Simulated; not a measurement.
## Guessed and relaxed cells of RbHgH₃

Recipe of this trial structure of RbHgH₃: perovskite family, tilts a0a0a0 (Pm-3m, No. 221) (A site Rb; B site Hg; X site H). The dimensions are guesses.

start:

Space group Pm-3m (No. 221). a = 4.746 Å, b = 4.746 Å, c = 4.746 Å, α = 90.00°, β = 90.00°, γ = 90.00°
```tsv
atom	site	symmetry	x	y	z
Rb	1b	m-3m	0.5000	0.5000	0.5000
Hg	1a	m-3m	0.0000	0.0000	0.0000
H	3d	4/mm.m	0.5000	0.0000	0.0000
```

These are results of an electronic-structure code, DFT PBE, scalar-relativistic, plane waves, PAW, not measurements. Cutoff 420 eV, Gaussian smearing, Γ-centred meshes. Cell and atoms relax first on a coarse mesh and then on a finer one. In between, the cell is made exact in the group found at 0.06 Å. In metals the finer mesh still leaves noise of several meV/atom or more. The steps can't lower the symmetry of their start. No spin polarisation.

end:

Space group Pm-3m (No. 221). a = 4.202 Å, b = 4.202 Å, c = 4.202 Å, α = 90.00°, β = 90.00°, γ = 90.00°
```csv
atom,site,symmetry,x,y,z
Rb,1b,m-3m,0.5000,0.5000,0.5000
Hg,1a,m-3m,0.0000,0.0000,0.0000
H,3d,4/mm.m,0.5000,0.0000,0.0000
```

The symmetry stays Pm-3m (No. 221). The end has the cubic perovskite type. The volume per atom shrinks by 30.6 %, from 21.4 to 14.8 Å³. The shortest distance goes from 2.37 Å (Hg–H) to 2.10 Å (Hg–H). The energy falls by about 0.18 eV/atom (the start's value is from the coarse mesh).

For RbHgH₃, the volume per atom is 14.84 Å³ and the density is 6.47 g/cm³. The energy over the elements is +0.10 eV/atom. The gap on the 10×10×10 mesh of the 5-atom cell is 0 eV (a metal).

Formation energies are uncorrected and refer to the elements' standard structures at the same level (H₂ as a molecule). The references include crystalline Hg. The separate elements lie lower, so it is unstable against them.

The last run used Gaussian smearing of 0.10 eV. Spin–orbit coupling, which can matter for Hg, is left out. With hydrogen, zero-point motion can shift formation energies by some tens of meV/atom. A structure relaxed within its symmetry needn't be a true minimum. In all, the 3 runs took 20 s on 1 thread of Arm Neoverse V2 (shared host).
